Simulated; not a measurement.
MgBr2, 3R-MoS2 type, relaxed with r2SCAN+rVV10, was run under altered settings. All numbers are computed, without spin polarisation but where a row says otherwise.

```yaml
crystal:
  lattice:
    - [1.86147, 1.07472, 6.63310]
    - [-1.86147, 1.07472, 6.63310]
    - [0.00000, -2.14944, 6.63310]
  atoms:
    - { symbol: Mg, position: [0.00000, 0.00000, 0.00000] }
    - { symbol: Br, position: [0.41688, 0.41688, 0.41688] }
    - { symbol: Br, position: [0.24979, 0.24979, 0.24979] }
```

The base run's other keys:
```yaml
kpoints:
  mp_grid: { grid: [4, 4, 4] }
hamiltonian:
  xc: hse06
scf:
  occupations: { method: fixed }
  n_extra_bands: 4
```

It takes 16 iterations with 1541 plane waves at 420 eV and 13 k points, and leaves a mean stress of +0.81 GPa. The gap over this mesh is 4.627 eV.

Outcomes, with energy and stress as changes against the base:
```tsv
setting	outcome	ΔF (meV/atom)	Δ mean stress (GPa)	gap on the mesh (eV)	iterations
hamiltonian.xc: hiss	refused	–	–	–	–
PBE hybrid, exx coeff 0.35, omega 0.3 1/Å	converged	–	-0.3	4.794	15
PBE hybrid, exx coeff 0.1, omega 0.3 1/Å	converged	–	+0.6	3.857	13
PBE hybrid, exx coeff 0.15, omega 0.1 1/Å	converged	–	+0.4	4.363	13
scf.occupations: fermi_dirac 0.2	converged	0.0	0.0	4.627	16
scf.occupations: methfessel_paxton 4	cut off	–	–	–	28
```
A dash marks a value that wasn't obtained or can't be compared. «Cut off» means the job's short time limit, which needn't be the setting's fault. Stress is positive in compression.

- hamiltonian.xc: hiss. The input is refused before any iteration. Error: inconsistent input (scf.exx.singularity, hamiltonian.xc): left to auto with a screened hybrid — auto would keep the own limit of the kernel of several ranges that all end (none), and with it the interaction's periodic images, which move energies and levels by what the mesh and the cell leave; type `singularity […]
- PBE hybrid, exx coeff 0.35, omega 0.3 1/Å. That is 35 % exact exchange, screened with ω = 0.3 1/Å, against HSE06's 25 % screened at 0.208 1/Å. The mean stress moves by -0.3 GPa and the gap on the mesh by +0.167 eV (to 4.794). Totals of different functionals aren't comparable.
- PBE hybrid, exx coeff 0.1, omega 0.3 1/Å. That is 10 % exact exchange, screened with ω = 0.3 1/Å, against HSE06's 25 % screened at 0.208 1/Å. The mean stress moves by +0.6 GPa and the gap on the mesh by -0.770 eV (to 3.857). Totals of different functionals aren't comparable.
- PBE hybrid, exx coeff 0.15, omega 0.1 1/Å. That is 15 % exact exchange, screened with ω = 0.1 1/Å, against HSE06's 25 % screened at 0.208 1/Å. The mean stress moves by +0.4 GPa and the gap on the mesh by -0.264 eV (to 4.363). Totals of different functionals aren't comparable. The program warns that on this mesh the truncation of the exchange isn't bounded, so part of the change can be an error of the mesh.
- scf.occupations: methfessel_paxton 4. It was cut off at its time limit, after 28 iterations (the base needs 16). Error: SIGTERM received: cancelled by the caller after 3 completed hybrid outer cycles

Within 1 meV an atom, 0.1 GPa and 0.005 eV of the base stay: scf.occupations: fermi_dirac 0.2.

Spin-orbit coupling is left out.

The program warns that its thresholds are loose for a hybrid's stress.

Run times: 6 of the runs behind this (inputs of 3 atoms; 1 unconverged or failed) lasted 29 s to 1.9 min of wall time each (median 34 s), on 4 threads (processor not recorded). For example: HSE06 single point, 38 s. Launch command: `dft run input.yaml --threads 4 --pin off --max-ram 3686MiB --backend cpu --events-out ev --progress --plain --runs-dir out`. The program was a development build.
